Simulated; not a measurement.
Method: DFT PBE, scalar-relativistic, plane waves, PAW. All cells share a 420 eV cutoff and Γ-centred k meshes spaced at most about 0.3 Å⁻¹ (about 0.25 or finer for metals, 2π included). Spin is collinear in cells that carry moments; the others ran without spin or lost their moments.

Temperature and zero-point effects are left out.

Compare these two cells of LiReS3, each relaxed at this level.

A. (no moments)

```yaml
crystal:
  lattice:
    - [4.67975, 0.00000, 0.00000]
    - [0.00000, 4.67975, 0.00000]
    - [0.00000, 0.00000, 4.67975]
  atoms:
    - { symbol: Li, position: [0.00000, 0.00000, 0.00000] }
    - { symbol: Re, position: [0.50000, 0.50000, 0.50000] }
    - { symbol: S, position: [0.00000, 0.50000, 0.50000] }
    - { symbol: S, position: [0.50000, 0.50000, 0.00000] }
    - { symbol: S, position: [0.50000, 0.00000, 0.50000] }
```

B. (parallel moments up to 2.2 μB, with smaller opposite ones on S)

```yaml
crystal:
  lattice:
    - [4.27260, 0.00000, 0.00000]
    - [0.00000, 4.27260, 0.00000]
    - [0.00000, 0.00000, 4.27260]
  atoms:
    - { symbol: Li, position: [0.00000, 0.00000, 0.00000] }
    - { symbol: Re, position: [0.50000, 0.50000, 0.50000] }
    - { symbol: S, position: [0.50000, 0.00000, 0.00000] }
    - { symbol: S, position: [0.00000, 0.50000, 0.00000] }
    - { symbol: S, position: [0.00000, 0.00000, 0.50000] }
```

Question: Which would you expect to be lower, and how large is the difference?

Answer: A is lower, by 1.18 eV/atom. A has the cubic perovskite type, space group Pm-3m (No. 221), 20.5 Å³/atom and no gap on its mesh; B has the cubic perovskite type, space group Pm-3m (No. 221), 15.6 Å³/atom and no gap. Counting S atoms around Li and Re (those within 1.25 times the shortest such distance or 1.15 times the sum of covalent radii; the shortest distance is added where it is long for a bond), A has Li 12 from 3.3 Å, Re 6 and B has Li 6, Re 12 from 3.0 Å. Their magnetic states differ too. The lower one is the more open, so pressure narrows the difference. In A, around Li lie 12 S at 3.31 Å (long contacts); Re is surrounded by 6 S at 2.34 Å; around S lie 2 Re at 2.34 Å, 4 Li at 3.31 Å and 8 S at 3.31 Å. In B, around Li lie 6 S at 2.14 Å; around Re lie 12 S at 3.02 Å; around S lie 2 Li at 2.14 Å, 4 Re at 3.02 Å and 8 S at 3.02 Å. Both come from invented guesses.

These runs have no spin–orbit coupling, which can matter for Re. The magnetic state reached may not be the lowest. Cells relaxed within their symmetry can be saddle points. Some candidate types were left out of the draw beforehand, so a known form may be missing.
